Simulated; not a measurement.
Theory: DFT PBE, scalar-relativistic, plane waves, PAW. Several structures of GaTe3O2 were relaxed, and the powder pattern of one of them was computed from 10° to 70° in 2θ (λ = 1.5406 Å; lines under 1 % are left out).

Cu Kα1 powder pattern (kinematic, no thermal factors).
```tsv
2θ (°)	relative intensity
14.29	14
28.82	100
30.30	11
33.65	24
38.44	2
39.60	24
42.31	37
49.71	16
51.07	25
54.22	9
59.70	13
60.54	10
62.56	8
63.03	4
68.41	9
```

**Question.** Which structure gives it?
A.

```
Ga Te O
1.0
     7.14841    0.00000    0.00000
    -3.57420    6.19070    0.00000
     0.00000    0.00000    2.94727
Ga Te O
1 3 2
Direct
  0.00000 0.00000 0.00000
  0.50000 0.00000 0.50000
  0.00000 0.50000 0.50000
  0.50000 0.50000 0.50000
  0.33333 0.66667 0.00000
  0.66667 0.33333 0.00000
```

B.

```
Ga Te O
1.0
     5.99248    0.00000    0.00000
     0.00000    5.99248    0.00000
     0.00000    0.00000    4.26134
Ga Te O
1 3 2
Direct
  0.00000 0.00000 0.64057
  0.50000 0.00000 0.62935
  0.00000 0.50000 0.62935
  0.50000 0.50000 0.47950
  0.50000 0.00000 0.08255
  0.00000 0.50000 0.08255
```

C.

```
Ga Te O
1.0
     4.30399    0.00000    0.00000
     0.00000    4.30399    0.00000
     0.00000    0.00000    7.99622
Ga Te O
1 3 2
Direct
  0.00000 0.00000 0.00000
  0.00000 0.50000 0.50755
  0.50000 0.00000 0.49245
  0.50000 0.50000 0.00000
  0.00000 0.50000 0.74480
  0.50000 0.00000 0.25520
```

D.

```
Ga Te O
1.0
     1.60423    0.92621   12.77639
    -1.60423    0.92621   12.77639
     0.00000   -1.85241   12.77639
Ga Te O
1 3 2
Cartesian
  0.0000 0.0000 19.1646
  0.0000 0.0000 28.5928
  0.0000 0.0000 9.7363
  0.0000 0.0000 0.0000
  0.0000 0.0000 7.3551
  0.0000 0.0000 30.9740
```

**Answer.** A. Its strongest line, at 2θ = 28.82°, has d = λ/(2 sin θ) = 3.095 Å and is the (2 0 0) reflection of the conventional P6/mmm cell with a = 7.148 Å, c = 2.947 Å. The others have their strongest lines at 29.8° (B); 31.4° (C); 33.6° (D).

The cells needn't be stable.
